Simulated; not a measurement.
A crystal relaxed with r2SCAN in a PAW code has space group Pmn2_1 (No. 31) and a = 3.755 Å, b = 6.767 Å, c = 5.504 Å.

| atom | site | x | y | z |
| --- | --- | --- | --- | --- |
| Sc | 2a | 0.0000 | 0.0850 | 0.0250 |
| La | 2a | 0.5000 | 0.6112 | 0.0195 |
| Xx | 2a | 0.0000 | 0.0392 | 0.6504 |
| Xx | 2a | 0.5000 | 0.6020 | 0.5551 |

The r2SCAN gap is indirect, 1.92 eV (R to S–Y (0.30 of the way from S)), below the direct gap of 2.02 eV at S–Y (0.20 of the way from S). The HSE06 gap is indirect, 2.56 eV (R to S–Y (0.30 of the way from S)), below the direct gap of 2.69 eV at S–Y (0.20 of the way from S). The PBE gap is indirect, 1.63 eV (R to S–Y (0.30 of the way from S)), below the direct gap of 1.74 eV at S–Y (0.20 of the way from S). Meshes: r2SCAN 8×4×6, HSE06 4×2×4, PBE 8×4×6. r2SCAN's ε∞ is 6.7, 6.9 and 6.4 along x, y and z.

Problem. Which element is Xx?
A. N
B. Bi
C. As
D. Sb

Solution. A. Xx is N: an ordered 8-atom cell of LaScN₂ on the wurtzite lattice (Pmn2_1). Sc is surrounded by 4 N at 2.09–2.17 Å; La is surrounded by 4 N at 2.38–2.56 Å; N is surrounded by 3 Sc at 2.09–2.17 Å and 1 La at 2.47 Å; N is surrounded by 1 Sc at 2.12 Å and 3 La at 2.38–2.56 Å.

Note: simulated data, non-magnetic, for a generated structure that need not be the stable one.

Spin-orbit coupling is left out.

Where an edge lies off the special points, it is a point of the mesh or the k point where a search put PBE's edge or least direct gap, reused for the other functionals, whose own edges may lie a little apart; PBE's own value is read along its path and can be a few hundredths of an eV high.

The meshes of the hybrids are coarse, so their gaps aren't converged to the digits shown.

Run times: 7 timed runs behind this (inputs of 8 atoms) took 24 s to 4.3 min of wall time each (median 2 min), on 4 threads of Arm Neoverse V1. For example: PBE band structure, 24 s; r2SCAN single point, 34 s; r2SCAN relaxation, 1.8 min; PBE relaxation, 2 min; HSE06 single point, 2.5 min. Launch command: `dft run input.yaml --threads 4 --pin off --max-ram 6451MiB --backend cpu --events-out ev --progress --plain --runs-dir out`. This isn't a like-for-like benchmark. The hosts were shared, and the program was a development build.
